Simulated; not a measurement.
Theory: DFT PBE, scalar-relativistic, plane waves, PAW. Settings: cutoff 420 eV, Γ-centred meshes spaced at most about 0.3 Å⁻¹, and about 0.25 Å⁻¹ or finer for metals (2π included), Gaussian smearing. No spin polarisation.

Each guess is relaxed in cell and atoms at zero pressure, on a coarse mesh first where it starts far from rest and then on a converged one. The steps can't lower the symmetry of the start, but it can rise. Energies are static (0 K, no zero-point motion).

Two unrelaxed guesses for CdIn2O2:

A.

```yaml
crystal:
  lattice:
    - [3.95453, 0.00000, 0.00000]
    - [-1.97727, 3.42473, 0.00000]
    - [0.00000, 0.00000, 7.82291]
  atoms:
    - { symbol: Cd, position: [0.66667, 0.33333, 0.00000] }
    - { symbol: In, position: [0.00000, 0.00000, 0.70368] }
    - { symbol: In, position: [0.00000, 0.00000, 0.29632] }
    - { symbol: O, position: [0.66667, 0.33333, 0.50000] }
    - { symbol: O, position: [0.33333, 0.66667, 0.00000] }
```

B.

```yaml
crystal:
  lattice:
    - [-2.89256, 2.89256, 3.28972]
    - [2.89256, -2.89256, 3.28972]
    - [2.89256, 2.89256, -3.28972]
  atoms:
    - { symbol: Cd, position: [0.00000, 0.00000, 0.00000] }
    - { symbol: In, position: [0.75000, 0.25000, 0.50000] }
    - { symbol: In, position: [0.25000, 0.75000, 0.50000] }
    - { symbol: O, position: [0.50000, 0.00000, 0.50000] }
    - { symbol: O, position: [0.00000, 0.50000, 0.50000] }
```

Task: Which guess leads to the lower structure, and by how much?

Result: A ends lower, by 146 meV/atom. A: P-6m2 at 21.2 Å³/atom → P-6m2 at 21.4 Å³/atom; B: I4/mmm at 22.0 Å³/atom → I4/mmm at 19.4 Å³/atom. Counting O atoms around Cd and In (those within 1.25 times the shortest such distance or 1.15 times the sum of covalent radii, 1.27 where that leaves under three; the shortest distance is added where it exceeds 1.18 times the sum of covalent radii), the end of A has Cd 3, In 3 from 2.6 Å and the end of B has Cd 4, In 2. End of A. Conventional cell: a = 3.591 Å, c = 9.568 Å. Around Cd lie 3 O at 2.07 Å; In is surrounded by 3 O at 2.58 Å; around O on its first site lie 6 In at 2.58 Å; 1 more site not described. End of B. Conventional cell: a = 4.669 Å, c = 8.896 Å. Around Cd lie 4 O at 2.33 Å; around In lie 2 O at 2.22 Å; O is surrounded by 2 In at 2.22 Å and 2 Cd at 2.33 Å.

Ends held by symmetry can be saddle points. Neither end is the lowest form computed: that has space group P-3m1 (No. 164) and lies 248 meV/atom below the better end. Weakly bound directions are ill-defined at this level, which has no dispersion term (P-6m2), and this can change margins and order among such cells. Some structure types and database cells were kept out of the candidates from the start, so a known form may be missing.
